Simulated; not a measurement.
**CdIn2Te4: relaxing cell and atoms**

Aim: in CdIn2Te4, a known structure type filled with other elements, at an estimated volume, relax cell and atoms, then read levels, charges and fields where it ends.

Computed, not measured: unnamed code, DFT, PBE, no spin polarisation, plane waves, PAW.

**1. The cell**

The structure is tetragonal, space group I-4 (No. 82). The conventional cell has a = 6.267 Å, b = 6.267 Å, c = 12.531 Å, α = 90.00°, β = 90.00°, γ = 90.00°. In (site symmetry -4) has 4 Te at 2.79 Å as nearest neighbours. Around Cd (site symmetry -4) lie 4 Te at 2.79 Å. Around Te (site symmetry 1) lie 1 Cd at 2.79 Å and 2 In at 2.79 Å.

Its coordinates follow in the input file.

The first density is read from a saved solution for the starting cell.

**2. Relaxing**

input.yaml

```yaml
crystal:
  lattice:
    - [0.0, 6.266749, 0.0]
    - [6.266749, 0.0, 0.0]
    - [3.133375, 3.133375, -6.265736]
  atoms:
    - { symbol: In, position: [0.75, 0.25, 0.5] }
    - { symbol: Cd, position: [0.0, 0.0, 0.0] }
    - { symbol: Te, position: [0.365, 0.405, 0.73] }
    - { symbol: Te, position: [0.595, 0.095, 0.27] }
    - { symbol: Te, position: [0.905, 0.865, 0.73] }
    - { symbol: Te, position: [0.135, 0.635, 0.27] }
    - { symbol: In, position: [0.5, 0.5, 0.0] }
  symmetry: { tolerance: 0.0003 }
kpoints:
  mp_grid: { grid: [5, 5, 5], shift: [0, 0, 0] }
magnetization:
  spin_polarized: false
scf:
  occupations: { method: fermi_dirac }
  lower_state_search: "off"
hamiltonian:
  pseudopotentials: { kind: paw }
  xc: pbe
basis:
  ecutwfc: 420
  fft_grid_basis: typed
relax:
  max_steps: 40
  cell: { p_target: 0.0 }
output:
  forces: true
  stress: true
  eigenvalues: true
  bader: true
  populations: true
  elf: true
  write_potential: true
  volumetric_format: npy
  dos:
    e_range: [-12, 8]
    de: 0.05
    projected: { site_lists: { Cd: [Cd], In: [In], Te: [Te] } }
  write_density: true
checkpoint:
  read: saved_state
```

Started as:

```sh
> dft run input.yaml --threads 2 --pin off --max-ram 3584MiB --backend cpu --events-out ev --progress --plain --runs-dir out
```

The log of the run, cut to the lines that bear on the results:

```text
Warning: checkpoint.read: basis.xc_grid differs: saved 1, current 2 (points along each axis for each point of the dense box; where the key is left out runs that use forces, runs that use the stress, dielectric runs by a finite field, finite-displacement phonons, runs of [...]
Warning: RAYON_NUM_THREADS=2 ignored (pool sized by the plan → 2); use --threads N
[...]
Pseudopotentials: kind: paw
Pseudopotential: In, paw, valence charge 13, recommended cutoff 420 eV (normal), In.paw
Pseudopotential: Cd, paw, valence charge 20, recommended cutoff 420 eV (normal), Cd.paw
Pseudopotential: Te, paw, valence charge 16, recommended cutoff 420 eV (normal), Te.paw
Functional definition: PBE
[...]
Crystal: 7 atoms, lattice volume = 246.069 Å³
Basis set: ecut = 420 eV, 4861 PW (Γ), exchange–correlation on 90×90×108 points (8 copies of the dense FFT grid, shifted against one another)
Bands: 66, of which v1, the nominal top of the filled ones, is band 55 counted from 1 (54 counted from 0)
Symmetry: 4 space group operations
Space group: I-4 (ITA 82), of the structure as read, at distance tolerance 1.9e-3 Å
k-points: 21 of 125 (time reversal used)
[...]
SCF iter   1: F=—  HF=-47372.526275 eV  |F-HF|=—  |Δ(HF+E_count)|=         —  Δρ=5.91e-4  dr2=1.43e-3  ethr=2.14e-6  ⟨swp⟩=3.5  Hψ=8578  notcnv=0
[...]
relax step   1: F+E_penalty+E_count = -47372.52633597 eV  Δ(F+E_penalty+E_count) = +0.000e0 eV  max|allowed force component| = 2.839e-1 eV/Å  Δτ_max = 0.0000 Å  P = +2.691 GPa  Ω = 246.069 Å³  (6 SCF iters, dr2 threshold 1.00e-7 eV, accepted)
[...]
relax step   3: F+E_penalty+E_count = -47372.66032354 eV  Δ(F+E_penalty+E_count) = -7.220e-2 eV  max|allowed force component| = 2.603e-2 eV/Å  Δτ_max = 0.0892 Å  P = -0.250 GPa  Ω = 264.305 Å³  energy of the carried Pulay correction = -3.392e-3 eV  (6 SCF iters, dr2 threshold 7.00e-7 eV, accepted)
[...]
relax step   4: F+E_penalty+E_count = -47372.66427350 eV  Δ(F+E_penalty+E_count) = -3.950e-3 eV  max|allowed force component| = 7.054e-3 eV/Å  Δτ_max = 0.0191 Å  P = +0.037 GPa  Ω = 260.523 Å³  energy of the carried Pulay correction = -2.721e-3 eV  (6 SCF iters, dr2 threshold 1.98e-7 eV, accepted)
[...]
SCF iter   2: F=—  HF=-47372.664325 eV  |F-HF|=—  |Δ(HF+E_count)|=   7.17e-5  Δρ=2.85e-5  dr2=2.15e-6  ethr=5.97e-9  ⟨swp⟩=1.0  Hψ=1386  notcnv=0
```

**3. More of the same log**

The log, continued:

```text
SCF iter   3: F=—  HF=-47372.664325 eV  |F-HF|=—  |Δ(HF+E_count)|=   1.07e-7  Δρ=4.86e-6  dr2=7.68e-8  ethr=1.95e-9  ⟨swp⟩=2.0  Hψ=1825  notcnv=0
SCF iter   4: F=—  HF=-47372.664325 eV  |F-HF|=—  |Δ(HF+E_count)|=   3.18e-8  Δρ=1.81e-6  dr2=8.73e-9  ethr=6.99e-11  ⟨swp⟩=2.0  Hψ=2499  notcnv=0
SCF iter   5: F=-47372.664325 eV  HF=-47372.664325 eV  |F-HF|=7.28e-12  |Δ(HF+E_count)|=   1.08e-8  Δρ=7.86e-7  dr2=1.42e-9  ethr=6.70e-12  ⟨swp⟩=8.3  Hψ=7442  notcnv=0
SCF 5 converged in 5 iterations: F = -47372.664325 eV  dr2 = 1.42e-9
relax step   5: F+E_penalty+E_count = -47372.66432536 eV  Δ(F+E_penalty+E_count) = -5.186e-5 eV  max|allowed force component| = 4.659e-4 eV/Å  Δτ_max = 0.0013 Å  P = +0.001 GPa  Ω = 260.771 Å³  energy of the carried Pulay correction = -2.766e-3 eV  (5 SCF iters, dr2 threshold 7.37e-9 eV, accepted)
Initial wavefunctions: pseudopotential atomic-orbital guess (no wavefunctions were taken with the density)
iter 1 solved again at ethr=4.56e-7 eV; its pass at ethr=3.10e-3 eV (dr2=5.02e-4 eV) is discarded
SCF iter   1: F=—  HF=-47372.660576 eV  |F-HF|=—  |Δ(HF+E_count)|=         —  Δρ=2.58e-4  dr2=7.23e-6  ethr=4.56e-7  ⟨swp⟩=4.0  Hψ=8863  notcnv=0
preconditioner: auto → Resta (q_TF=auto, 2.363 Å⁻¹)  ε∞=3.3  [insulator: Δε(μ)=0.844 eV  Ē_g=12.046 eV  σ=0.100 eV  W_gap=0.95  n_scr=60 (ndim 8)  ℏωp=18.1 eV  f_vac=0.117  D(μ)=0.01/eV (n_scr^D=0)  ε∞_Penn≈3.3]
SCF iter   2: F=—  HF=-47372.665313 eV  |F-HF|=—  |Δ(HF+E_count)|=   4.74e-3  Δρ=1.29e-4  dr2=1.51e-6  ethr=6.58e-9  ⟨swp⟩=2.2  Hψ=2528  notcnv=0
SCF iter   3: F=—  HF=-47372.666902 eV  |F-HF|=—  |Δ(HF+E_count)|=   1.59e-3  Δρ=2.19e-5  dr2=9.08e-8  ethr=1.38e-9  ⟨swp⟩=3.0  Hψ=2780  notcnv=0
SCF iter   4: F=—  HF=-47372.666945 eV  |F-HF|=—  |Δ(HF+E_count)|=   4.29e-5  Δρ=2.77e-6  dr2=1.16e-8  ethr=8.25e-11  ⟨swp⟩=2.0  Hψ=2545  notcnv=0
SCF iter   5: F=—  HF=-47372.666946 eV  |F-HF|=—  |Δ(HF+E_count)|=   3.48e-7  Δρ=7.06e-7  dr2=2.16e-9  ethr=1.05e-11  ⟨swp⟩=2.0  Hψ=2522  notcnv=0
SCF iter   6: F=—  HF=-47372.666946 eV  |F-HF|=—  |Δ(HF+E_count)|=   1.89e-8  Δρ=2.80e-7  dr2=2.76e-10  ethr=1.96e-12  ⟨swp⟩=2.0  Hψ=1831  notcnv=0
SCF iter   7: F=-47372.666946 eV  HF=-47372.666946 eV  |F-HF|=1.96e-10  |Δ(HF+E_count)|=  5.60e-10  Δρ=7.38e-8  dr2=1.48e-11  ethr=1.00e-12  ⟨swp⟩=8.1  Hψ=6648  notcnv=0
SCF 6 converged in 7 iterations: F = -47372.666946 eV  dr2 = 1.48e-11
relax step   6: F+E_penalty+E_count = -47372.66694565 eV  Δ(F+E_penalty+E_count) = -2.620e-3 eV  max|allowed force component| = 5.078e-4 eV/Å  Δτ_max = 0.0000 Å  P = -0.004 GPa  Ω = 260.771 Å³  stress off target by 1.66e-2 GPa  SCF on the basis re-selected at this cell (its energy is not comparable with the rows above)  (7 SCF iters)
basis re-selected at this cell: Δ(F+E_penalty+E_count) = -2.620e-3 eV, ΔP = -0.005 GPa vs the last step (what re-selecting the basis moved, of the pressure what is left beyond the Pulay correction that the steps carried, after the strain that the cell walked since its last selection, with what the two solves' SCF thresholds leave and, on support functions, any second-order correction that the steps lacked; it is no measure of the basis error at this ecutwfc). This SCF's stress stands 1.66e-2 GPa from its target on what of the cell is left free (relax.cell.stress_tol is 5.00e-2 GPa) and its largest allowed force component is 5.08e-4 eV/Å (relax.f_tol is 1.00e-2 eV/Å): within both
SCF converged after 7 iterations
Free energy (F): -47372.666946 eV
Harris-Foulkes:  -47372.666946 eV  (|F-HF|=1.96e-10)
Internal energy: -47372.666007 eV  (E = F + TS)
E sigma→0 (E₀):  -47372.666476 eV
Entropy (-TS):   -0.000939 eV (-0.134 meV/atom)
Fermi energy:    6.757021 eV
--- Per-component energies (eV) ---
  E_band       = -1839.949768
  E_kinetic    = 1708.573946
  E_local      = -12953.501491  (includes V_loc(G=0)·N_el)
  E_nonlocal   = -472.603037
  E_hartree    = 6689.783046
  E_xc         = -1101.516794
  E_vxc        = -832.650499  (∫ρ·V_xc dr)
  E_paw        = -31043.969242  (= ΣΔE_a)
  E_vpaw       = -2669.334221  (= ΣTr[D̂ρ^β])
  E_aug_tail   = -0.000681  (compensation charges beyond the density's cutoff)
  E_ewald      = -10199.431754
  E_smearing   = -0.000939  (= −TS)
  E_closure    = 0.000000  (closes the sum)
  Σ components = -47372.666946   (vs F -47372.666946, Δ=0.00e0)
--- Forces (eV/Å), atoms counted from 1 ---
  atom   1  In     0.00000000     0.00000000     0.00000000
  atom   2  Cd     0.00000000     0.00000000     0.00000000
  atom   3  Te    -0.00026574     0.00050784     0.00034132
  atom   4  Te     0.00050784     0.00026574    -0.00034132
  atom   5  Te     0.00026574    -0.00050784     0.00034132
  atom   6  Te    -0.00050784    -0.00026574    -0.00034132
  atom   7  In     0.00000000     0.00000000     0.00000000
  max |Σ_I F_I| component: 8.80e-17 eV/Å
--- Stress (GPa, compression-positive) ---
        0.002265      -0.000000       0.000000
        0.000000       0.002265       0.000000
        0.000000       0.000000      -0.016597
  P = ⅓ Tr σ = -0.0040 GPa (-0.040 kbar)
--- Band table (eV; the first three rows and the last of 21) ---
  k-point 0: bands = ["-95.7875", "-56.8531", "-56.8462", "-56.8462", "-29.8502", "-29.8499", "-29.8493", "-29.8493", "-29.8488", "-29.8486", "-29.8486", "-29.8485", "-29.7825", "-29.7822", "-29.7819", "-29.7819", "-29.7572", "-29.7568", "-29.7564", "-29.7564", "-29.7421", "-29.7416", "-29.7416", "-29.7416", "-8.1225", "-8.1028", "-8.1028", "-8.0409", "-8.0357", "-8.0357", "-8.0095", "-7.9989", "-7.9782", "-7.9754", "-4.9320", "-3.8598", "-3.8598", "-3.8353", "-1.7072", "-1.6812", "-1.6318", "-1.6308", "-1.6308", "0.7483", "1.6420", "2.9903", "3.4217", "3.8214", "3.8214", "4.1375", "4.5797", "4.5797", "6.1138", "6.2222", "6.2222", "7.0654", "7.9979", "8.7174", "9.7893", "10.1743", "10.1743", "10.4578", "10.9112", "10.9112", "12.2030", "12.2030"]
  k-point 1: bands = ["-95.7875", "-56.8531", "-56.8462", "-56.8462", "-29.8502", "-29.8500", "-29.8493", "-29.8493", "-29.8489", "-29.8486", "-29.8486", "-29.8484", "-29.7825", "-29.7822", "-29.7820", "-29.7820", "-29.7573", "-29.7568", "-29.7564", "-29.7564", "-29.7421", "-29.7416", "-29.7416", "-29.7416", "-8.1189", "-8.1048", "-8.1048", "-8.0455", "-8.0333", "-8.0333", "-8.0104", "-7.9983", "-7.9785", "-7.9750", "-4.8464", "-3.9597", "-3.8624", "-3.8624", "-1.7100", "-1.6855", "-1.6603", "-1.6372", "-1.6372", "0.8973", "1.5431", "2.9740", "3.6853", "3.9263", "3.9263", "4.3176", "4.6921", "4.6921", "5.4290", "5.9901", "5.9901", "7.6607", "7.9722", "8.8574", "9.1393", "9.5277", "9.5277", "10.1263", "11.0782", "11.0782", "11.6227", "13.0623"]
  k-point 2: bands = ["-95.7875", "-56.8531", "-56.8462", "-56.8462", "-29.8501", "-29.8500", "-29.8493", "-29.8493", "-29.8489", "-29.8486", "-29.8486", "-29.8484", "-29.7825", "-29.7822", "-29.7820", "-29.7820", "-29.7574", "-29.7567", "-29.7564", "-29.7564", "-29.7422", "-29.7416", "-29.7416", "-29.7415", "-8.1120", "-8.1079", "-8.1079", "-8.0541", "-8.0296", "-8.0296", "-8.0114", "-7.9979", "-7.9779", "-7.9750", "-4.6157", "-4.2520", "-3.8665", "-3.8665", "-1.7229", "-1.7033", "-1.6774", "-1.6475", "-1.6475", "1.1401", "1.3940", "3.0759", "4.0717", "4.1271", "4.1271", "4.6152", "4.7262", "4.9657", "4.9657", "5.5371", "5.5371", "7.7328", "7.8583", "8.7080", "8.7375", "8.7375", "9.3048", "9.7590", "11.2320", "11.8406", "11.8406", "12.7147"]
  k-point 20: bands = ["-95.7875", "-56.8531", "-56.8462", "-56.8462", "-29.8498", "-29.8497", "-29.8496", "-29.8495", "-29.8488", "-29.8487", "-29.8486", "-29.8485", "-29.7824", "-29.7822", "-29.7820", "-29.7820", "-29.7572", "-29.7567", "-29.7566", "-29.7565", "-29.7419", "-29.7418", "-29.7417", "-29.7416", "-8.1319", "-8.0948", "-8.0813", "-8.0617", "-8.0489", "-8.0333", "-8.0070", "-7.9965", "-7.9789", "-7.9742", "-4.4190", "-4.1449", "-4.0478", "-3.9477", "-1.7032", "-1.6963", "-1.6756", "-1.6555", "-1.6406", "0.9999", "1.3029", "2.3923", "3.5294", "3.6186", "4.4475", "4.8158", "4.9906", "5.2438", "5.2887", "5.6902", "5.8870", "7.8105", "7.8315", "8.9816", "9.9249", "10.5078", "10.7278", "10.8018", "10.8525", "11.2543", "11.7154", "11.7792"]
--- Relaxed structure (5 steps of the walk, 5 accepted, 1 SCFs on fresh bases) ---
  F+E_penalty+E_count = -47372.66694565 eV   max|allowed force component| = 5.078e-4 eV/Å   (the final SCF, on the basis selected at the relaxed cell)
  cell:  # Å, volume = 260.7708 Å³
    - [-5.115559984834408e-15, 6.405398335117995, 2.555724631660234e-7]
    - [6.405398335117995, -5.115559984591498e-15, 2.555724631599354e-7]
    - [3.2026994211504145, 3.2026994211504145, -6.355747284323308]
  atoms:
    - { symbol: In, position: [0.75, 0.2499999999999999, 0.5000000000000001] }
    - { symbol: Cd, position: [7.907370610711503e-20, -2.9907390711372757e-19, 1.977562079800985e-19] }
    - { symbol: Te, position: [0.36667911519295343, 0.4107969186581915, 0.7266475864959347] }
    - { symbol: Te, position: [0.5892030813418083, 0.09332670168888796, 0.27335241350406575] }
    - { symbol: Te, position: [0.9066732983111118, 0.8625554948458737, 0.7266475864959345] }
    - { symbol: Te, position: [0.13744450515412607, 0.6333208848070462, 0.2733524135040657] }
    - { symbol: In, position: [0.49999999999999994, 0.49999999999999994, 1.97749105959377e-19] }
--- Löwdin populations: 7 sites ---
  site symbol       q [e]
     0     In     12.9174
     1     Cd     18.8894
     2     Te     16.2267
     3     Te     16.2267
     4     Te     16.2267
     5     Te     16.2267
     6     In     12.9192
  spilling = 0.003338 (of n_electrons = 110.000000)
--- Bader charges: 7 sites ---
  site symbol  charge [e]  shift [e]
     0     In      0.7252     0.0006
     1     Cd      0.4927     0.0004
     2     Te     -0.4851     0.0004
     3     Te     -0.4851     0.0004
     4     Te     -0.4851     0.0004
     5     Te     -0.4851     0.0004
     6     In      0.7224     0.0006
  estimated error of the sums over rays = 3.1e-4 e
```

Run time: 2.2 min. Hardware: 2 threads of an Arm CPU, shared host; peak memory 0.7 GiB.

Relaxation path:

| step | energy from step 1 (eV/cell) | largest force component (eV/Å) | pressure (GPa) | volume (Å³) |
| --- | --- | --- | --- | --- |
| 1 | 0.0000 | 0.2839 | 2.69 | 246.07 |
| 2 | -0.0618 | 0.2020 | -1.41 | 266.35 |
| 3 | -0.1340 | 0.0260 | -0.25 | 264.31 |
| 4 | -0.1379 | 0.0071 | 0.04 | 260.52 |
| 5 | -0.1380 | 0.0005 | 0.00 | 260.77 |
| 6 | -0.1406 | 0.0005 | 0.00 | 260.77 |

Step 1 is the start. Step 6 repeats the geometry before on a plane-wave basis chosen anew for that cell, so the energy can jump there without any move; the table keeps such jumps.

| input's cell | before | after | change |
| --- | --- | --- | --- |
| a (Å) | 6.267 | 6.405 | +2.2 % |
| b (Å) | 6.267 | 6.405 | +2.2 % |
| c (Å) | 7.674 | 7.804 | +1.7 % |
| α (°) | 65.90 | 65.77 | -0.13° |
| β (°) | 65.90 | 65.77 | -0.13° |
| volume (Å³/atom) | 35.15 | 37.25 | +6.0 % |

The largest move, 0.03 Å, apart from the change of the cell, is shared by several atoms, Te5 among them.

**4. Density of states**

States per cell by energy window, from dos.tsv and pdos.tsv (tetrahedra; eV from the Fermi level):

| from | to | total | Cd d | In s | In p | Te p |
| --- | --- | --- | --- | --- | --- | --- |
| -9.0 | -8.0 | 10.00 | 9.55 | 0.04 | 0.05 | 0.14 |
| -8.0 | -7.0 | 0.00 | 0.00 | 0.00 | 0.00 | 0.00 |
| -7.0 | -6.0 | 0.00 | 0.00 | 0.00 | 0.00 | 0.00 |
| -6.0 | -5.0 | 3.85 | 0.03 | 1.71 | 0.10 | 1.63 |
| -5.0 | -4.0 | 1.36 | 0.00 | 0.09 | 0.11 | 0.74 |
| -4.0 | -3.0 | 2.67 | 0.01 | 0.05 | 0.48 | 1.80 |
| -3.0 | -2.0 | 7.45 | 0.04 | 0.08 | 1.25 | 5.76 |
| -2.0 | -1.0 | 6.70 | 0.05 | 0.05 | 0.55 | 5.74 |
| -1.0 | 0.0 | 1.98 | 0.02 | 0.01 | 0.08 | 1.80 |
| 0.0 | 1.0 | 0.09 | 0.00 | 0.03 | 0.01 | 0.04 |
| 1.0 | 2.0 | 3.92 | 0.01 | 1.26 | 0.28 | 1.94 |
| 2.0 | 3.0 | 3.79 | 0.00 | 0.09 | 1.32 | 0.95 |
| 3.0 | 4.0 | 5.28 | 0.00 | 0.06 | 2.57 | 1.10 |

On the mesh the valence top lies at -0.53 eV and the conduction bottom at 0.31 eV on this scale.

**5. Charges**

Gathered by element (positive charge: electrons given up): Löwdin charges also hold the electrons that the projection spills.

| element | atoms | Bader charge (e) | Bader volume (Å³) | Löwdin charge (e) |
| --- | --- | --- | --- | --- |
| In | 2 | +0.72 to +0.73 | 26.4 to 26.6 | +0.08 |
| Cd | 1 | +0.49 | 26.4 | +1.11 |
| Te | 4 | -0.49 | 45.3 | -0.23 |

Löwdin charges rest on a small set of atomic orbitals that misses 0.3 % of the electrons, so they need not add up to the cell's charge and can differ from Bader's even in sign.

**6. Real-space fields**

Maps in the plane spanned by a and b at height 0.000 along c (axes of the input's cell), one cell: a runs left to right (19 points from zero), b bottom to top (19 points), 90° apart. Inside the augmentation spheres the fields are the smooth ones.

Valence density. Ten steps from '0' (0.01 e/Å³) to '9' (26.60 e/Å³), finer at the low end (step k begins (100^(k/10) - 1)/99 of the way up):
```
8751000000000000157
5521000000000000125
2110000000000000011
0000000000000000000
0000000000000000000
0000000011110000000
0000000123321000000
0000001246642100000
0000001367763100000
0000001367763100000
0000001246642100000
0000000123321000000
0000000011110000000
0000000000000000000
0000000000000000000
2110000000000000011
5521000000000000125
8751000000000000157
9852000000000000258
```

ELF. Ten even steps from '0' (0.00) to '9' (0.92):
```
8642111000000011246
4421222100000122124
2212333210001233212
1123444311112344321
1123444322223444321
0012344322223444321
0001233222222333210
0000122220022221100
0000122200002221000
0000122200002221000
0001122220022221000
0012333222222332100
0123444322223443210
1123444322223444321
1123443211113444321
2212332100012333212
4421221000001222124
8642110000000111246
9842110000000011248
```

Atoms within 0.2 Å of the plane, in fractions of a and b: Cd at (0.00, 1.00), In at (0.50, 0.50).

Scans along the contacts give these minima of the density:

| contact | length (Å) | minimum at (fraction) | density (e/Å³) | ELF |
| --- | --- | --- | --- | --- |
| Te3–In7 | 2.846 | 0.55 | 0.342 | 0.41 |

```
fraction  Te3–In7
     0.2     4.62
     0.3    0.942
     0.4    0.506
     0.5    0.355
     0.6    0.389
     0.7    0.968
     0.8     3.76
```

(Smooth valence density in e/Å³ at fractions of each contact.)

**7. What came out**

```
                                      quantity                                                                      value
                                         moves                                                                          4
                                 energy gained                                                              19.7 meV/atom
                                  largest move                                                                0.03 Å (Te)
          space group (0.01 Å), before / after                                                                  I-4 / I-4
                                          cell  a = 6.405 Å, b = 6.405 Å, c = 7.804 Å, α = 65.77°, β = 65.77°, γ = 90.00°
                                        volume                                                     37.25 Å³/atom (+6.0 %)
                           pressure at the end                                                                   0.00 GPa
formation energy (elements from separate runs)                                                              -0.38 eV/atom
                                    gap (mesh)                                                            0.84 eV, direct
                                 Bader charges                                    In +0.72 to +0.73, Cd +0.49, Te -0.49 e
```

**Reading.** The volume grew by 6.0 %, and the largest move of an atom is 0.03 Å apart from the change of the cell; the energy fell by 19.7 meV per atom. The run held to 4 symmetry operations, so a lower structure without them is not ruled out. The levels show a gap of 0.84 eV, direct at the points sampled; within 0.7 eV of the edges the states project mainly on Te p (90 %) below and Te p (45 %) and In s (31 %) above. The run has no spin-orbit coupling, which matters for the gap with elements this heavy. Set against separate runs on the elements (In body-centred tetragonal, Cd hcp, Te trigonal tellurium), it forms at -0.38 eV per atom, so it is bound against them, though other compounds may compete. In loses most charge (+0.72 e on average) and Te gains most (-0.49 e).
